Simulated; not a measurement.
Computed with DFT PBE, scalar-relativistic, plane waves, PAW. Settings: cutoff 420 eV, Γ-centred meshes spaced at most about 0.3 Å⁻¹, and about 0.25 Å⁻¹ or finer for metals (2π included), Gaussian smearing. No spin polarisation in the final relaxations.

Each of these unrelaxed guesses is relaxed in cell and atoms within its symmetry. A guess keeps its type if space group and coordination stay and the shape of the cell changes little (axis ratios within about 15 %, angles within 6°); the volume may change.

1. SnF2

```
CELL_PARAMETERS angstrom
3.61856 0.00000 0.00000
0.00000 3.71630 1.87588
0.00000 -3.71630 1.87588
ATOMIC_POSITIONS crystal
Sn 0.00000 0.37945 0.37945
F 0.00000 0.71979 0.37395
F 0.00000 0.37395 0.71979
```

2. Si2Ge

```
CELL_PARAMETERS angstrom
3.60461 0.00000 0.00000
-1.80230 3.12168 0.00000
0.00000 0.00000 8.82945
ATOMIC_POSITIONS crystal
Si 0.00000 0.00000 0.37500
Si 0.33333 0.66667 0.04167
Si 0.00000 0.00000 0.62500
Si 0.66667 0.33333 0.95833
Ge 0.66667 0.33333 0.70833
Ge 0.33333 0.66667 0.29167
```

3. SiGe2

```
CELL_PARAMETERS angstrom
-2.94801 2.94801 2.52935
2.94801 -2.94801 2.52935
2.94801 2.94801 -2.52935
ATOMIC_POSITIONS crystal
Si 0.25000 0.25000 0.00000
Si 0.75000 0.75000 0.00000
Ge 0.65574 0.84426 0.50000
Ge 0.84426 0.34426 0.18851
Ge 0.34426 0.15574 0.50000
Ge 0.15574 0.65574 0.81149
```

Question: Which guesses survive the relaxation?

Answer: Guesses 2 and 3 keep their type.

```json
{"guess": "1", "kept": "no", "start group": "Amm2", "end group": "P4/mmm", "V start (Å³/atom)": "16.8", "V end": "18.9", "b/a and c/a, end over start": "-", "nearest neighbours start": "F 1, Sn 2", "nearest neighbours end": "F 2, Sn 4"}
{"guess": "2", "kept": "yes", "start group": "P-3m1", "end group": "P-3m1", "V start (Å³/atom)": "16.6", "V end": "21.4", "b/a and c/a, end over start": "1.00, 1.00", "nearest neighbours start": "Ge 4, Si 4", "nearest neighbours end": "Ge 4, Si 4"}
{"guess": "3", "kept": "yes", "start group": "I4/mcm", "end group": "I4/mcm", "V start (Å³/atom)": "14.7", "V end": "18.2", "b/a and c/a, end over start": "1.00, 0.95", "nearest neighbours start": "Ge 5, Si 10", "nearest neighbours end": "Ge 5, Si 10"}
```

Neighbours count within 15 % of an atom's shortest distance; end groups are read at 0.02 Å (0.05 Å in metals).

Cells relaxed within their symmetry can be saddle points.

Time and hardware: 3 of the runs behind this (PBE cell relaxation; inputs of 3 to 6 atoms) took 13 s to 1.7 min of wall time each, on one thread of Arm Neoverse V1 or Intel Xeon 6975P-C (Granite Rapids). Launch command: `dft run input.yaml --threads 1 --pin off --max-ram 2560MiB --backend cpu --events-out ev --progress --plain --runs-dir out`. The hosts were shared, and the program was a development build.
